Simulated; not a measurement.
# Ca4Sb2O: the cost of one run

Method: DFT PBEsol, scalar-relativistic, plane waves, PAW.

## (1) The system as given

The structure is tetragonal, space group I4/mmm (No. 139). The conventional cell has a = 4.677 Å, b = 4.677 Å, c = 16.342 Å, α = 90.00°, β = 90.00°, γ = 90.00°. Ca (site symmetry mmm) is surrounded by 2 O at 2.34 Å. Around Ca (site symmetry 4mm) lie 1 O at 2.73 Å. Sb (site symmetry 4mm) has 9 Ca at 3.18 to 3.34 Å as nearest neighbours. Around O (site symmetry 4/mmm) lie 6 Ca at 2.34 to 2.73 Å.

Coordinates:

```
CELL_PARAMETERS angstrom
-2.33850 2.33850 8.17100
2.33850 -2.33850 8.17100
2.33850 2.33850 -8.17100
ATOMIC_POSITIONS crystal
Ca 0.50000 0.00000 0.50000
Ca 0.00000 0.50000 0.50000
Ca 0.33320 0.33320 0.00000
Ca 0.66680 0.66680 0.00000
Sb 0.13870 0.13870 0.00000
Sb 0.86130 0.86130 0.00000
O 0.50000 0.50000 0.00000
```

Source of the structure: the Crystallography Open Database.

(A quick probe on a coarse mesh, which set the mesh and smearing, is not shown.)

## (3) The relaxation

input.yaml

```yaml
crystal:
  lattice:
    - [-2.3385, 2.3385, 8.171]
    - [2.3385, -2.3385, 8.171]
    - [2.3385, 2.3385, -8.171]
  atoms:
    - { symbol: Ca, position: [0.5, 0.0, 0.5] }
    - { symbol: Ca, position: [0.0, 0.5, 0.5] }
    - { symbol: Ca, position: [0.3332, 0.3332, 0.0] }
    - { symbol: Ca, position: [0.6668, 0.6668, 0.0] }
    - { symbol: Sb, position: [0.1387, 0.1387, 0.0] }
    - { symbol: Sb, position: [0.8613, 0.8613, 0.0] }
    - { symbol: O, position: [0.5, 0.5, 0.0] }
basis:
  ecutwfc: 420
kpoints:
  mp_grid: { grid: [8, 8, 8] }
hamiltonian:
  xc: pbesol
scf:
  occupations: { method: gaussian, width: 0.02 }
output:
  forces: true
  stress: true
  eigenvalues: true
  write_density: true
  write_potential: true
  elf: true
  volumetric_format: npy
relax:
  adjacent_minimum: "off"
  f_tol: 0.005
  max_steps: 80
  cell: { stress_tol: 0.05 }
```

On the command line:

```sh
dft run input.yaml --threads 2 --pin off --max-ram 5120MiB --backend cpu --events-out ev --progress --plain --runs-dir out
```

What time and memory should one allow on 2 threads of Arm Neoverse N1, shared host?

About 3.7 min, with a peak of 0.69 GiB.
